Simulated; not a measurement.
**Phases of GaP at 7.5 GPa**

Structure types of GaP are relaxed in primitive cells with their symmetry kept at 7.5 GPa, on PAW files; LAPW relaxes the small cells further and takes the PAW cell for the others (marked *). The enthalpy is E + pV at zero temperature, without zero-point motion. Only the types listed were tried, and differences under about 5 meV/atom are mesh noise. The real phase may be another.

Computed with an electronic-structure code; functional PBE, scalar-relativistic. Settings: Fermi–Dirac smearing of 0.1 eV, no spin polarisation. Methods: LAPW: all electrons, basis error target 0.5 meV/atom; PAW: frozen-core files, cutoff 420 eV.

k meshes: rocksalt 14×14×14, CsCl 14×14×14, zincblende 13×13×13, wurtzite 10×10×5, NiAs 11×11×6.

Question: Which type is lowest in enthalpy, and by how much?

Answer: zincblende, 9 meV/atom below wurtzite. The whole table:

| start type | ends as | a, b, c (Å) | V (Å³/atom) | H − H(lowest), LAPW (meV/atom) | same, PAW |
| --- | --- | --- | --- | --- | --- |
| rocksalt | rocksalt, Fm-3m | 5.037, 5.037, 5.037 | 15.97 | 246.9 | 245.7 |
| CsCl | CsCl, Pm-3m | 3.125, 3.125, 3.125 | 15.26 | 565.3 | 563.9 |
| zincblende | zincblende, F-43m | 5.358, 5.358, 5.358 | 19.23 | 0.0 | 0.0 |
| wurtzite* | wurtzite, P6_3mc | 3.775, 3.775, 6.231 | 19.23 | 9.1 | 9.2 |
| NiAs* | NiAs, P6_3/mmc | 3.519, 3.519, 6.012 | 16.12 | 293.9 | 292.7 |

Question: Split the lead of zincblende over wurtzite into energy and pV.

Answer: For wurtzite less zincblende: ΔE = +9.4 meV/atom, and p·ΔV = 7.5 GPa × -0.0065 Å³ × 6.242 meV/(GPa·Å³) = -0.3 meV/atom, together 9.1 meV/atom. zincblende wins by its internal energy, though it is the less dense.

Cost: 10 timed runs behind this (inputs of 2 to 4 atoms) needed 7.3 to 80 s of wall time each (median 37 s), on one thread of Arm Neoverse V2. Launch command: `dft run input.yaml --threads 1 --pin off --max-ram 3584MiB --backend cpu --events-out ev --progress --plain --runs-dir out`. The hosts were shared with other jobs. The program was a development build.
